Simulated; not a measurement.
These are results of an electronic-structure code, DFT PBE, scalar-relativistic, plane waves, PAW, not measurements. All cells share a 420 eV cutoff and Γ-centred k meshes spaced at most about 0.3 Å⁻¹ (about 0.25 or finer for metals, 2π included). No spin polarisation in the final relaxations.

These are static total energies at zero pressure.

Two relaxed structures of Sc₂SiS:

A.

```cif
data_structure
_symmetry_space_group_name_H-M 'P6/mmm'
_symmetry_Int_Tables_number 191
_cell_length_a 4.6703
_cell_length_b 4.6703
_cell_length_c 4.7169
_cell_angle_alpha 90.000
_cell_angle_beta 90.000
_cell_angle_gamma 120.000
_cell_volume 89.10
loop_
_atom_site_label
_atom_site_type_symbol
_atom_site_symmetry_multiplicity
_atom_site_Wyckoff_symbol
_atom_site_fract_x
_atom_site_fract_y
_atom_site_fract_z
_atom_site_occupancy
Sc1 Sc 2 c 0.33333 0.66667 0.00000 1
Si1 Si 1 b 0.00000 0.00000 0.50000 1
S1 S 1 a 0.00000 0.00000 0.00000 1
```

B.

```cif
data_structure
_symmetry_space_group_name_H-M 'P6_3/mmc'
_symmetry_Int_Tables_number 194
_cell_length_a 4.0931
_cell_length_b 4.0931
_cell_length_c 11.0980
_cell_angle_alpha 90.000
_cell_angle_beta 90.000
_cell_angle_gamma 120.000
_cell_volume 161.02
loop_
_atom_site_label
_atom_site_type_symbol
_atom_site_symmetry_multiplicity
_atom_site_Wyckoff_symbol
_atom_site_fract_x
_atom_site_fract_y
_atom_site_fract_z
_atom_site_occupancy
Sc1 Sc 4 f 0.33333 0.66667 0.11207 1
Si1 Si 2 d 0.66667 0.33333 0.25000 1
S1 S 2 b 0.00000 0.00000 0.25000 1
```

Question: Which form is favoured at zero pressure, and by what margin per atom?

Answer: B is lower, by 0.63 eV/atom. A has space group P6/mmm (No. 191), 22.3 Å³/atom and no gap on its mesh; B has space group P6_3/mmc (No. 194), 20.1 Å³/atom and no gap. Counting S or Si atoms around Sc (for each partner element, those within 1.25 times its shortest distance or 1.15 times the sum of covalent radii, where it is the nearest in units of that sum or under 1.3; a plus sign parts groups by distance over the sum of covalent radii), A has Sc 3+6 and B has Sc 6. The denser one is the lower, and pressure would at first widen the difference. In A, Sc is surrounded by 3 S at 2.70 Å and 3 Sc at 2.70 Å; around Si lie 2 S at 2.36 Å; S is surrounded by 2 Si at 2.36 Å and 6 Sc at 2.70 Å. In B, Sc is surrounded by 3 S at 2.82 Å, 3 Si at 2.82 Å, 1 Sc at 3.06 Å and 3 Sc at 3.43 Å; Si has 3 S at 2.36 Å and 6 Sc at 2.82 Å; around S lie 3 Si at 2.36 Å and 6 Sc at 2.82 Å. Both come from invented guesses. A third cell relaxed alike, in P6_3/mmc, lies 0.91 eV/atom below the lower of the two.

A magnetic state wasn't ruled out in cells without spin, among them P6/mmm. Cells relaxed within their symmetry can be saddle points.

Cost: 3 of the runs behind this (PBE cell relaxation; inputs of 4 to 8 atoms) needed 1.8 to 6.7 min of wall time each, on one thread of AMD EPYC (Zen 3). Launch command: `dft run input.yaml --threads 1 --pin off --max-ram 2560MiB --backend cpu --events-out ev --progress --plain --runs-dir out`. The hosts were shared with other jobs. The program was a development build.
